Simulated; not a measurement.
TlPSe$_{3}$: reading a single point

```yaml
crystal:
  lattice:
    - [-0.09774, 6.91824, -0.08391]
    - [4.45678, -3.57027, 4.79846]
    - [4.11709, 3.45778, -4.58566]
  atoms:
    - { symbol: Se, position: [0.49577, 0.30623, 0.30320] }
    - { symbol: Se, position: [0.49838, 0.68898, 0.69532] }
    - { symbol: P, position: [0.33669, 0.33424, 0.66063] }
    - { symbol: P, position: [0.65703, 0.66591, 0.33758] }
    - { symbol: Tl, position: [0.99271, 0.72173, 0.74254] }
    - { symbol: Tl, position: [0.00236, 0.27115, 0.26561] }
    - { symbol: Se, position: [0.47170, 0.22296, 0.76127] }
    - { symbol: Se, position: [0.98494, 0.23594, 0.77308] }
    - { symbol: Se, position: [0.53479, 0.77821, 0.21895] }
    - { symbol: Se, position: [0.04846, 0.78463, 0.19750] }
```

Level: PBE, no spin polarisation; 420 eV; 4×3×3 (shifted by 0.5, 0, 0.5 steps) mesh; fermi-dirac occupations (width 0.1 eV); the program, fixed geometry.

**Question.** What is the band gap?

**Answer.** The gap on the k mesh is 0.91 eV; the mesh may miss the band edges, so the true gap of this level can be smaller.

**Question.** Which atom feels the largest force, and which way?

**Answer.** The largest is on Se8: 5.65 eV/Å, components (0.18, -4.82, -2.95). It makes 178° with the line to a nearest neighbour, P3 at 1.95 Å, pointing away from it.

**Question.** What is the formation energy?

**Answer.** -0.04 eV an atom against the elements' usual phases (free molecules for gases, crystals otherwise, with no correction for O₂ or N₂), too near zero to call. Relaxing would lower it.

**Question.** What is the character of the valence top and the conduction bottom?

**Answer.** Within 0.7 eV of the edges, the states project mainly on Se p (94 %) below the gap and on Se p (52 %), P p (19 %) and P s (17 %) above it.

**Question.** Is the cell too large or too small?

**Answer.** The pressure is 8.7 GPa (compression positive), so with the atoms held at these fractions the cell would first expand; the forces are large, so a full relaxation may end otherwise. The principal stresses 2.6, 8.4, 15.1 GPa differ, so its shape would change too.

Origin: a cell with some sites substituted, so it need not be a known compound. Caveats: an odd or shifted mesh can miss the band edges, so this level's true gap may be smaller; no spin-orbit coupling, which can shift this gap by tenths of an eV; atoms or cell far from equilibrium.

Timing: the run behind this (10 atoms in its input) took 54 s of wall time on 2 threads (processor not recorded). The program was a development build.
